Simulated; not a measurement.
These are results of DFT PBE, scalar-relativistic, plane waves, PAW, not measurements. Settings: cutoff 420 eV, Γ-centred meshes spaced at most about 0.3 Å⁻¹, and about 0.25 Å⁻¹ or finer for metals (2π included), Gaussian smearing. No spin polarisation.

Temperature and zero-point effects are left out.

Two relaxed structures of HfZrGe4:

A.

```cif
data_structure
_symmetry_space_group_name_H-M 'P6/mmm'
_symmetry_Int_Tables_number 191
_cell_length_a 4.3920
_cell_length_b 4.3920
_cell_length_c 6.9011
_cell_angle_alpha 90.000
_cell_angle_beta 90.000
_cell_angle_gamma 120.000
_cell_volume 115.29
loop_
_atom_site_label
_atom_site_type_symbol
_atom_site_symmetry_multiplicity
_atom_site_Wyckoff_symbol
_atom_site_fract_x
_atom_site_fract_y
_atom_site_fract_z
_atom_site_occupancy
Zr1 Zr 1 a 0.00000 0.00000 0.00000 1
Hf1 Hf 1 b 0.00000 0.00000 0.50000 1
Ge1 Ge 4 h 0.33333 0.66667 0.74706 1
```

B.

```cif
data_structure
_symmetry_space_group_name_H-M 'P4/mmm'
_symmetry_Int_Tables_number 123
_cell_length_a 4.9128
_cell_length_b 4.9128
_cell_length_c 5.5236
_cell_angle_alpha 90.000
_cell_angle_beta 90.000
_cell_angle_gamma 90.000
_cell_volume 133.32
loop_
_atom_site_label
_atom_site_type_symbol
_atom_site_symmetry_multiplicity
_atom_site_Wyckoff_symbol
_atom_site_fract_x
_atom_site_fract_y
_atom_site_fract_z
_atom_site_occupancy
Zr1 Zr 1 d 0.50000 0.50000 0.50000 1
Hf1 Hf 1 a 0.00000 0.00000 0.00000 1
Ge1 Ge 4 i 0.50000 0.00000 0.75475 1
```

Question: Which form is favoured at zero pressure, and by what margin per atom?

Answer: A is lower, by 39 meV/atom. A has space group P6/mmm (No. 191), 19.2 Å³/atom and no gap on its mesh; B has space group P4/mmm (No. 123), 22.2 Å³/atom and no gap. Counting Ge atoms around Hf and Zr (those within 1.25 times the shortest such distance or 1.15 times the sum of covalent radii, 1.27 where that leaves under three), A has Hf 12, Zr 12 and B has Hf 8, Zr 8. A holds Ge–Ge nets (shortest 2.54 Å); in B the shortest Ge–Ge distance is 2.71 Å, near bonding range too. The denser one is the lower, and pressure would at first widen the difference. In A, around Zr lie 12 Ge at 3.08 Å and 2 Hf at 3.45 Å; Hf has 12 Ge at 3.06 Å and 2 Zr at 3.45 Å; Ge is surrounded by 3 Ge at 2.54 Å, 3 Hf at 3.06 Å and 3 Zr at 3.08 Å. In B, Zr is surrounded by 8 Ge at 2.83 Å; around Hf lie 8 Ge at 2.81 Å; Ge has 2 Ge at 2.71–2.81 Å, 2 Hf at 2.81 Å, 2 Zr at 2.83 Å and 4 Ge at 3.47 Å. Both come from invented guesses.

Spin–orbit coupling, which can matter for Hf, is left out. Cells relaxed within their symmetry can be saddle points.
